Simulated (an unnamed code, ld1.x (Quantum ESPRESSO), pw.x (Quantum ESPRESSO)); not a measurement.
**Mg (Z = 12) (diamond): variants of one PAW potential in the solid**

ld1.x (Quantum ESPRESSO) 7.5 input, shortened:

```
&input
   title='Mg', zed=12., rel=1, dft='PBE', iswitch=3,
   config='[Ne] 3s2 3p0'
 /
 &inputp
   pseudotype=3, lpaw=.true., tm=.true., lloc=-2, rcloc=2.30,
   nlcc=.false.,
   which_augfun='PSQ', rmatch_augfun_nc=.true.
 /
4
3S  1  0   2.00   0.00  2.10  2.65  0.0
3S  1  0   0.00   1.20  2.10  2.65  0.0
3P  2  1   0.00   0.00  3.10  3.70  0.0
3P  2  1   0.00   0.25  3.10  3.70  0.0
 &test
   configts(1)='3s2 3p0'
 /
```

Crystal test: diamond Mg in pw.x 7.5, no spin, 8³ k-points, Fermi–Dirac smearing 0.01 Ry, cutoffs set for each file from its atomic test. The reference is all-electron LAPW (unnamed code) with the same functional, mesh and smearing; V0 and B0 come from Birch–Murnaghan fits to the pressures at five volumes. Errors are pseudo minus all-electron; Δ is the rms difference of the E(V) curves that follow from these fits, minima aligned, over ±6 % about the mean V0. Mesh and smearing are coarse, so the numbers serve the comparison and aren't converged zero-temperature values; the lattice is a test structure that the element need not adopt.

All-electron: a0 = 6.869 Å (V0 = 40.52 Å³/atom), B0 = 10.6 GPa.

Base: The largest radius (3.70 bohr) exceeds half the bond length (2.81 bohr), so the spheres overlap, which is one possible source of error among others. This is a poor potential for the solid.

```csv
change,cutoffs (Ry),pw.x,a0 (Å),a0 error (%),B0 error (%),Δ (meV/atom),mean pressure error (GPa)
base,40/320,converged,6.903,+0.49,-1.1,1.4,+0.16
"waves 3p (bound): rcut 2.58, rcutus 2.74 bohr; 3p channel at 0.25 Ry: rcut 2.58, rcutus 2.74 bohr",40/320,converged,6.907,+0.56,-2.3,1.6,+0.18
"waves 3p (bound): rcut 3.10, rcutus 3.32 bohr; 3p channel at 0.25 Ry: rcut 3.10, rcutus 3.32 bohr",40/320,converged,6.906,+0.54,-1.9,1.5,+0.17
"waves 3p (bound): rcut 3.10, rcutus 4.16 bohr; 3p channel at 0.25 Ry: rcut 3.10, rcutus 4.16 bohr",40/320,converged,6.903,+0.48,+0.2,1.4,+0.16
"waves 3p (bound): rcut 3.10, rcutus 4.78 bohr; 3p channel at 0.25 Ry: rcut 3.10, rcutus 4.78 bohr",40/320,converged,6.924,+0.79,-2.4,2.2,+0.26
"waves 3p (bound): rcut 3.10, rcutus 5.32 bohr; 3p channel at 0.25 Ry: rcut 3.10, rcutus 5.32 bohr",40/320,failed (cdiaghg: S matrix not positive definite),–,–,–,–,–
```

Cost: 6 of the runs behind this took 1.1 to 2.1 s of wall time each (median 1.3 s), on one thread (processor not recorded).
